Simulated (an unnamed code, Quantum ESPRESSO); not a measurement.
# Charging K(110), 4 layers, one monolayer of S on longbridge sites, part 2 of 6

Aim: potential against charge for K(110), 4 layers, one monolayer of S on longbridge sites facing a metal electrode, and the capacitance that follows.

Quantum ESPRESSO 7.5; plane-wave DFT, PBE, GBRV ultrasoft pseudopotentials; geometry by the unnamed code with PAW datasets.

So far. Step 2 (Relaxation with the unnamed code): The relaxation lowers the energy by 379 meV an atom. Held were the atoms numbered 1 and 2; the forces quoted are those on the free ones.

**3. Ground state: charge -0.058 e a cell**

ESM with bc3 puts vacuum below and a metal electrode at the cell's upper end, z = c/2, which holds the counter charge and sets the zero of potential. tot_charge counts missing electrons, so a negative value adds electrons. The energies and forces that the log prints for charged cells are not used here.

Level of this step: plane-wave DFT, PBE, GBRV ultrasoft pseudopotentials (Quantum ESPRESSO 7.5).

File q0.in:

```
&control
  prefix = 'q0'
  outdir = './out'
  pseudo_dir = './pseudo'
  calculation = 'scf'
  tprnfor = .true.
/
&system
  ibrav = 0
  nat = 5
  ntyp = 2
  ecutwfc = 40
  ecutrho = 200
  occupations = 'smearing'
  smearing = 'mv'
  degauss = 0.02
  assume_isolated = 'esm'
  esm_bc = 'bc3'
  tot_charge = -0.058
/
&electrons
  conv_thr = 1e-08
  mixing_beta = 0.4
  electron_maxstep = 120
  mixing_mode = 'local-TF'
/
ATOMIC_SPECIES
  K   39.0983  k_pbe_v1.4.uspp.F.UPF
  S   32.0600  s_pbe_v1.4.uspp.F.UPF
CELL_PARAMETERS angstrom
  3.69816846560000 -2.61500000000000 0.00000000000000
  3.69816846560000 2.61500000000000 0.00000000000000
  0.00000000000000 0.00000000000000 29.09450539680000
ATOMIC_POSITIONS crystal
  K   0.000000000000 0.000000000000 -0.157949091791
  K   0.500000000000 0.500000000000 -0.030840264391
  K   -0.000000000000 -0.000000000000 0.104822417221
  K   0.500000000000 0.500000000000 0.239497135576
  S   0.000000000000 0.000000000000 0.201155627552
K_POINTS automatic
  6 6 1 0 0 0
```

The run is started by

```sh
$ OMP_NUM_THREADS=1 mpirun -n 4 pw.x -nk 2 -in q0.in > q0.out
```

What it wrote:

```text
Program PWSCF v.7.5 starts
[citation notice left out]

     Parallel version (MPI & OpenMP), running on       4 processor cores
     Number of MPI processes:                 4
     Threads/MPI process:                     1

     MPI processes distributed on     1 nodes
[...]
Current dimensions of program PWSCF are:
     Max number of different atomic species (ntypx) = 10
     Max number of k-points (npk) =  40000
     Max angular momentum in pseudopotentials (lmaxx) =  4
     Message from routine setup:
     using ibrav=0 with symmetry is DISCOURAGED, use correct ibrav instead

     K-points division:     npool     =       2
     R & G space division:  proc/nbgrp/npool/nimage =       2
     Subspace diagonalization in iterative solution of the eigenvalue problem:
     a serial algorithm will be used

     Parallelization info
     --------------------
     sticks:   dense  smooth     PW     G-vecs:    dense   smooth      PW
     Min         552     437    130                90720    64863   10374
     Max         553     438    131                90739    64880   10387
     Sum        1105     875    261               181459   129743   20761

     Using Slab Decomposition

     bravais-lattice index     =            0
     lattice parameter (alat)  =       8.5592  a.u.
     unit-cell volume          =    3797.4841 (a.u.)^3
     number of atoms/cell      =            5
     number of atomic types    =            2
     number of electrons       =        42.06
     number of Kohn-Sham states=           25
     kinetic-energy cutoff     =      40.0000  Ry
     charge density cutoff     =     200.0000  Ry
     scf convergence threshold =      1.0E-08
     mixing beta               =       0.4000
     number of iterations used =            8  local-TF  mixing
     Exchange-correlation=  SLA  PW   PBX  PBC
                           (   1   4   3   4   0   0   0)

     Effective Screening Medium Method
     =================================
     Boundary Conditions: Vacuum-Slab-Metal
     total charge in unit cell        =  -0.0580
     grid points for fit at edges     =        4

     celldm(1)=   8.559161  celldm(2)=   0.000000  celldm(3)=   0.000000
     celldm(4)=   0.000000  celldm(5)=   0.000000  celldm(6)=   0.000000

     crystal axes: (cart. coord. in units of alat)
               a(1) = (   0.816497  -0.577350   0.000000 )
               a(2) = (   0.816497   0.577350   0.000000 )
               a(3) = (   0.000000   0.000000   6.423602 )

     reciprocal axes: (cart. coord. in units 2 pi/alat)
               b(1) = (  0.612372 -0.866025  0.000000 )
               b(2) = (  0.612372  0.866025 -0.000000 )
               b(3) = ( -0.000000  0.000000  0.155676 )

     PseudoPot. # 1 for K  read from file:
     ./pseudo/k_pbe_v1.4.uspp.F.UPF
     Pseudo is Ultrasoft + core correction, Zval =  9.0
     Generated by new atomic code, or converted to UPF format
     Using radial grid of  841 points,  6 beta functions with:
                l(1) =   0
                l(2) =   0
                l(3) =   1
                l(4) =   1
                l(5) =   2
                l(6) =   2
     Q(r) pseudized with  6 coefficients,  rinner =    1.500   1.500   1.500
                                                       1.500   1.500

     PseudoPot. # 2 for S  read from file:
     ./pseudo/s_pbe_v1.4.uspp.F.UPF
     Pseudo is Ultrasoft + core correction, Zval =  6.0
     Generated by new atomic code, or converted to UPF format
     Using radial grid of  907 points,  6 beta functions with:
                l(1) =   0
                l(2) =   0
                l(3) =   1
                l(4) =   1
                l(5) =   2
                l(6) =   2
     Q(r) pseudized with  8 coefficients,  rinner =    1.300   1.300   1.300
                                                       1.300   1.300

     atomic species   valence    mass     pseudopotential
     K                 9.00    39.09830     K ( 1.00)
     S                 6.00    32.06000     S ( 1.00)

      4 Sym. Ops. (no inversion) found

   Cartesian axes

     site n.     atom                  positions (alat units)
         1        K      tau(   1) = (   0.0000000   0.0000000  -1.0146022  )
         2        K      tau(   2) = (   0.8164966   0.0000000  -0.1981056  )
         3        K      tau(   3) = (   0.0000000   0.0000000   0.6733375  )
         4        K      tau(   4) = (   0.8164966   0.0000000   1.5384344  )
         5        S      tau(   5) = (   0.0000000   0.0000000   1.2921438  )

     number of k points=    13  Marzari-Vanderbilt smearing, width (Ry)=  0.0200
                       cart. coord. in units 2pi/alat
        k(    1) = (   0.0000000   0.0000000   0.0000000), wk =   0.0555556
        k(    2) = (   0.1020621   0.1443376   0.0000000), wk =   0.2222222
        k(    3) = (   0.2041241   0.2886751   0.0000000), wk =   0.2222222
        k(    4) = (  -0.3061862  -0.4330127   0.0000000), wk =   0.1111111
        k(    5) = (   0.2041241   0.0000000   0.0000000), wk =   0.1111111
        k(    6) = (   0.3061862   0.1443376   0.0000000), wk =   0.2222222
        k(    7) = (  -0.2041241  -0.5773503   0.0000000), wk =   0.2222222
        k(    8) = (  -0.1020621  -0.4330127   0.0000000), wk =   0.2222222
        k(    9) = (   0.0000000  -0.2886751   0.0000000), wk =   0.1111111
        k(   10) = (   0.4082483   0.0000000   0.0000000), wk =   0.1111111
[...]
k(   13) = (  -0.6123724   0.0000000   0.0000000), wk =   0.0555556

     Dense  grid:   181459 G-vectors     FFT dimensions: (  40,  40, 250)

     Smooth grid:   129743 G-vectors     FFT dimensions: (  36,  36, 225)

     Initial potential from superposition of free atoms

     starting charge      39.9863, renormalised to      42.0580

     negative rho (up, down):  1.899E-04 0.000E+00
     Starting wfcs are   36 randomized atomic wfcs

     Self-consistent Calculation

     iteration #  1     ecut=    40.00 Ry     beta= 0.40
     Davidson diagonalization with overlap
     ethr =  1.00E-02,  avg # of iterations =  3.0

     negative rho (up, down):  4.218E-02 0.000E+00

     total energy              =    -251.91308966 Ry
     estimated scf accuracy    <      43.49006346 Ry

     iteration #  2     ecut=    40.00 Ry     beta= 0.40
[...]
iteration # 10     ecut=    40.00 Ry     beta= 0.40
[...]
c_bands:  2 eigenvalues not converged
[...]
negative rho (up, down):  7.225E-03 0.000E+00

[...]
total energy              =    -252.12997660 Ry
     estimated scf accuracy    <       0.03866130 Ry

     iteration # 11     ecut=    40.00 Ry     beta= 0.40
[...]
c_bands:  1 eigenvalues not converged
[...]
negative rho (up, down):  6.874E-03 0.000E+00

[...]
total energy              =    -252.13413062 Ry
     estimated scf accuracy    <       0.01505809 Ry

     iteration # 12     ecut=    40.00 Ry     beta= 0.40
[...]
c_bands:  1 eigenvalues not converged
[...]
negative rho (up, down):  4.529E-03 0.000E+00

[...]
total energy              =    -252.13735686 Ry
     estimated scf accuracy    <       0.00622763 Ry

[... 27 further iterations ...]
     iteration # 40     ecut=    40.00 Ry     beta= 0.40
[...]
c_bands:  2 eigenvalues not converged
     c_bands:  2 eigenvalues not converged
[...]
negative rho (up, down):  1.659E-07 0.000E+00

[...]
total energy              =    -252.14862716 Ry
     estimated scf accuracy    <       0.00000055 Ry

     iteration # 41     ecut=    40.00 Ry     beta= 0.40
[...]
c_bands:  2 eigenvalues not converged
     c_bands:  2 eigenvalues not converged
     c_bands:  1 eigenvalues not converged
     c_bands:  2 eigenvalues not converged
     c_bands:  1 eigenvalues not converged
[...]
negative rho (up, down):  1.343E-07 0.000E+00

[...]
total energy              =    -252.14854303 Ry
     estimated scf accuracy    <       0.00000057 Ry

     iteration # 42     ecut=    40.00 Ry     beta= 0.40
[...]
negative rho (up, down):  1.822E-07 0.000E+00

[...]
total energy              =    -252.14851283 Ry
     estimated scf accuracy    <       0.00000012 Ry

     iteration # 43     ecut=    40.00 Ry     beta= 0.40
[...]
c_bands:  4 eigenvalues not converged
     c_bands:  1 eigenvalues not converged
     c_bands:  4 eigenvalues not converged
     c_bands:  1 eigenvalues not converged
     c_bands:  4 eigenvalues not converged
[...]
negative rho (up, down):  1.665E-07 0.000E+00

[...]
total energy              =    -252.14853726 Ry
     estimated scf accuracy    <       0.00000010 Ry

     iteration # 44     ecut=    40.00 Ry     beta= 0.40
[...]
negative rho (up, down):  1.544E-07 0.000E+00

[...]
total energy              =    -252.14853307 Ry
     estimated scf accuracy    <       0.00000009 Ry

     iteration # 45     ecut=    40.00 Ry     beta= 0.40
[...]
c_bands:  1 eigenvalues not converged
     c_bands:  1 eigenvalues not converged
[...]
negative rho (up, down):  1.669E-07 0.000E+00

[...]
total energy              =    -252.14849873 Ry
     estimated scf accuracy    <       0.00000005 Ry

     iteration # 46     ecut=    40.00 Ry     beta= 0.40
[...]
c_bands:  1 eigenvalues not converged
[...]
negative rho (up, down):  1.909E-07 0.000E+00

[...]
total energy              =    -252.14847107 Ry
     estimated scf accuracy    <       0.00000003 Ry

     iteration # 47     ecut=    40.00 Ry     beta= 0.40
[...]
c_bands:  1 eigenvalues not converged
     c_bands:  1 eigenvalues not converged
     c_bands:  4 eigenvalues not converged
[...]
negative rho (up, down):  2.645E-07 0.000E+00

[...]
total energy              =    -252.14848263 Ry
     estimated scf accuracy    <       0.00000003 Ry

     iteration # 48     ecut=    40.00 Ry     beta= 0.40
[...]
c_bands:  1 eigenvalues not converged
[...]
negative rho (up, down):  3.007E-07 0.000E+00

[...]
total energy              =    -252.14847499 Ry
     estimated scf accuracy    <       0.00000003 Ry

     iteration # 49     ecut=    40.00 Ry     beta= 0.40
[...]
negative rho (up, down):  3.161E-07 0.000E+00

[...]
End of self-consistent calculation

          k = 0.0000 0.0000 0.0000 ( 16277 PWs)   bands (ev):

   -31.9201 -31.7686 -30.7994 -29.1012 -15.4160 -15.3603 -15.3551 -15.2456
   -15.2209 -15.2116 -14.3303 -14.3204 -14.2346 -12.7414 -12.5821 -12.5564
    -9.6196  -1.5316  -0.8575  -0.4322   0.3652   0.4803   0.5778   0.5815
     1.5336

          k = 0.1021 0.1443 0.0000 ( 16245 PWs)   bands (ev):

   -31.9196 -31.7680 -30.7988 -29.1005 -15.4142 -15.3716 -15.3578 -15.2441
   -15.2306 -15.2155 -14.3401 -14.3245 -14.2330 -12.7378 -12.6040 -12.5813
    -9.5455  -1.2752  -0.6727  -0.2780   0.1047   0.4529   0.7270   0.7949
     1.7763

          k = 0.2041 0.2887 0.0000 ( 16257 PWs)   bands (ev):

   -31.9184 -31.7669 -30.7976 -29.0989 -15.4108 -15.3983 -15.3590 -15.2562
   -15.2414 -15.2172 -14.3660 -14.3264 -14.2300 -12.7321 -12.6795 -12.5938
    -9.4000  -0.5578  -0.4375  -0.2671   0.3093   0.3622   1.3241   1.4516
     1.9017

          k =-0.3062-0.4330 0.0000 ( 16270 PWs)   bands (ev):

   -31.9178 -31.7663 -30.7970 -29.0981 -15.4119 -15.4091 -15.3594 -15.2694
   -15.2401 -15.2176 -14.3794 -14.3268 -14.2285 -12.7357 -12.7095 -12.5991
    -9.3283  -0.6181  -0.1685   0.2796   0.5720   0.6314   1.2983   1.3657
     2.3401

          k = 0.2041 0.0000 0.0000 ( 16234 PWs)   bands (ev):

   -31.9191 -31.7676 -30.7983 -29.1001 -15.4132 -15.3711 -15.3668 -15.2432
   -15.2276 -15.2274 -14.3369 -14.3365 -14.2315 -12.7366 -12.6009 -12.5640
    -9.5903  -1.1917  -0.6392  -0.2115   0.1688   0.2632   0.7942   0.8620
     1.8595

          k = 0.3062 0.1443 0.0000 ( 16232 PWs)   bands (ev):

   -31.9180 -31.7665 -30.7972 -29.0987 -15.4102 -15.3955 -15.3676 -15.2532
   -15.2407 -15.2267 -14.3625 -14.3359 -14.2286 -12.7310 -12.6343 -12.5891
    -9.5034  -0.6382  -0.3860  -0.2683   0.2282   0.2805   1.2531   1.3754
     2.2229

[...]
the Fermi energy is     0.4289 ev

!    total energy              =    -252.14847326 Ry
     estimated scf accuracy    <          1.2E-09 Ry
     smearing contrib. (-TS)   =       0.00153810 Ry
     internal energy E=F+TS    =    -252.15001136 Ry

     The total energy is F=E-TS. E is the sum of the following terms:
     one-electron contribution =  -12590.86834846 Ry
     hartree contribution      =    6298.50556824 Ry
     xc contribution           =     -44.47912302 Ry
     ewald contribution        =    6084.69189188 Ry

     convergence has been achieved in  49 iterations

     negative rho (up, down):  3.161E-07 0.000E+00

     Forces acting on atoms (cartesian axes, Ry/au):

     atom    1 type  1   force =     0.00000000    0.00000000   -0.00079356
     atom    2 type  1   force =     0.00000000    0.00000000    0.00012852
     atom    3 type  1   force =     0.00000000    0.00000000    0.00051307
     atom    4 type  1   force =     0.00000000    0.00000000   -0.00329605
     atom    5 type  2   force =     0.00000000    0.00000000    0.00250833

     Total force =     0.004250     Total SCF correction =     0.000080

[...]
=------------------------------------------------------------------------------=
   JOB DONE.
=------------------------------------------------------------------------------=
[...]
```

Hardware: 4 MPI ranks of Intel Xeon Platinum 8259CL at 2.50GHz (Skylake/Cascade Lake), shared host.

The run finished, but its numbers are not taken as the system's. The fault: added electrons spill across the gap towards the electrode.

**4. SCF with pw.x: charge -0.029 e**

The charge is stepped; where the run before has converged, its density is the start.

q1.in is the input of step 3 with these lines changed:

```diff
@@ -1,3 +1,3 @@
 &control
-  prefix = 'q0'
+  prefix = 'q1'
   outdir = './out'
@@ -18,3 +18,3 @@
   esm_bc = 'bc3'
-  tot_charge = -0.058
+  tot_charge = -0.029
 /
@@ -25,2 +25,3 @@
   mixing_mode = 'local-TF'
+  startingpot = 'file'
 /
```

The run is started by

```sh
$ cp -r out/q0.save out/q1.save
$ OMP_NUM_THREADS=1 mpirun -n 4 pw.x -nk 2 -in q1.in > q1.out
```

What it wrote:

```text
[banner, memory and clock lines left out]
Program PWSCF v.7.5 starts
[...]
Message from routine setup:
[...]
number of electrons       =        42.03
     number of Kohn-Sham states=           25
     kinetic-energy cutoff     =      40.0000  Ry
     charge density cutoff     =     200.0000  Ry
[...]
number of k points=    13  Marzari-Vanderbilt smearing, width (Ry)=  0.0200
[...]
Dense  grid:   181459 G-vectors     FFT dimensions: (  40,  40, 250)
[...]
The initial density is read from file :
[...]
negative rho (up, down):  3.159E-07 0.000E+00
     Starting wfcs are   36 randomized atomic wfcs
[...]
negative rho (up, down):  2.380E-03 0.000E+00
[...]
estimated scf accuracy    <       3.40424949 Ry
[...]
negative rho (up, down):  1.723E-03 0.000E+00
[...]
estimated scf accuracy    <       0.05181549 Ry
[...]
negative rho (up, down):  7.723E-04 0.000E+00
[...]
estimated scf accuracy    <       0.01022574 Ry
[...]
estimated scf accuracy    <       0.00795030 Ry
[...]
estimated scf accuracy    <       0.01396356 Ry
[...]
estimated scf accuracy    <       0.01236221 Ry
[...]
estimated scf accuracy    <       0.00605715 Ry
[...]
estimated scf accuracy    <       0.00463599 Ry
[...]
estimated scf accuracy    <       0.00327619 Ry
[...]
estimated scf accuracy    <       0.00348276 Ry
[...]
negative rho (up, down):  5.966E-06 0.000E+00
[...]
estimated scf accuracy    <       0.00232614 Ry
[...]
negative rho (up, down):  4.324E-05 0.000E+00
[...]
estimated scf accuracy    <       0.00202187 Ry
[...]
negative rho (up, down):  1.542E-04 0.000E+00
[...]
estimated scf accuracy    <       0.00000527 Ry
[...]
negative rho (up, down):  6.964E-05 0.000E+00
[...]
estimated scf accuracy    <       0.00000484 Ry
[...]
negative rho (up, down):  2.028E-05 0.000E+00
[...]
estimated scf accuracy    <       0.00000053 Ry
[...]
negative rho (up, down):  2.036E-05 0.000E+00
[...]
estimated scf accuracy    <       0.00000074 Ry
[...]
negative rho (up, down):  3.651E-05 0.000E+00
[...]
estimated scf accuracy    <       0.00000048 Ry
[...]
negative rho (up, down):  3.608E-05 0.000E+00
[...]
estimated scf accuracy    <       0.00000012 Ry
[...]
negative rho (up, down):  3.639E-05 0.000E+00
[...]
estimated scf accuracy    <       0.00000006 Ry
[...]
negative rho (up, down):  3.922E-05 0.000E+00
[...]
estimated scf accuracy    <       0.00000002 Ry
[...]
negative rho (up, down):  3.752E-05 0.000E+00
[...]
estimated scf accuracy    <       0.00000001 Ry
[...]
negative rho (up, down):  4.301E-05 0.000E+00
[...]
the Fermi energy is    -0.7874 ev
!    total energy              =    -252.14008557 Ry
     estimated scf accuracy    <          4.4E-09 Ry
     smearing contrib. (-TS)   =       0.00178832 Ry
     internal energy E=F+TS    =    -252.14187389 Ry
[...]
one-electron contribution =  -12587.12881275 Ry
     hartree contribution      =    6294.76880319 Ry
     xc contribution           =     -44.47375621 Ry
     ewald contribution        =    6084.69189188 Ry
     convergence has been achieved in  57 iterations
     negative rho (up, down):  4.301E-05 0.000E+00
[...]
Total force =     0.002646     Total SCF correction =     0.000188
[...]
```

Hardware: 4 MPI ranks.

Numbers from this step:

| Item | Value |
| --- | --- |
| Fermi energy | -0.7874 eV |
| vacuum line at the lower end of the cell, over the Fermi level | 2.334 eV |
| slope of the potential above | -0.2714 eV/Å |
| vacuum line at the upper end of the cell, over the Fermi level | 0.7873 eV |

(Continued in part 3 of 6.)

[Logs are printed without paths, hosts, clocks, repeated set-up lines and the standing remarks that a program may print on its own settings, such as how far it seeks lower states.]

[Hosts, paths, dates, database ids (printed as entryN), source tags and the programs' standing remarks are cut or masked in the printed files.]

[Maps of the electrostatic potential energy from the unnamed code leave out the sawtooth potential of an applied field or a dipole correction, so their vacuum need not be flat; planar profiles and work functions include it.]
